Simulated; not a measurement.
A run of the program is set up as follows.

Contents of input.yaml:

```yaml
crystal:
  lattice:
    - [2.50461538, 0.0, 0.0]
    - [0.0, 2.50461538, 0.0]
    - [0.0, 0.0, 2.50461538]
  atoms:
    - { symbol: Ni, position: [0.0, 0.0, 0.0], spin: 2.0 }
    - { symbol: O, position: [0.5, 0.5, 0.5] }
hamiltonian:
  xc: pbe
  pseudopotentials: { kind: paw }
magnetization:
  spin_polarized: true
  initial_magnetization: 2.0
  spin_locking: { lock_magnetization: hard }
kpoints:
  mp_grid: { grid: [9, 9, 9] }
scf:
  occupations: { method: fermi_dirac, width: 0.05 }
  lower_state_search: "off"
output:
  forces: true
  stress: true
  eigenvalues: true
```

Potentials or basis: built-in PAW.

The run is started by

```console
$ dft run input.yaml --threads 2 --pin off --max-ram 5632MiB --backend cpu --events-out ev --progress --plain --runs-dir out
```

(1) Predict the pressure.

Results:

(1) 32.9 GPa.

Caveat: the pressure on the cell as given is tens of GPa; the pressure holds a Pulay correction of +0.8 GPa for the finite cutoff; the total moment is fixed, so each spin has its own Fermi level; a cell with one magnetic atom can't hold antiferromagnetic order, which such compounds often take; the thresholds are loose for stress.

Timing: the PBE single point behind this (2 atoms in its input) needed 2.6 s (wall time) on 2 threads of AMD EPYC 7571, with a peak memory of 0.29 GiB. The host was shared, so the time is rough. The program was a development build.
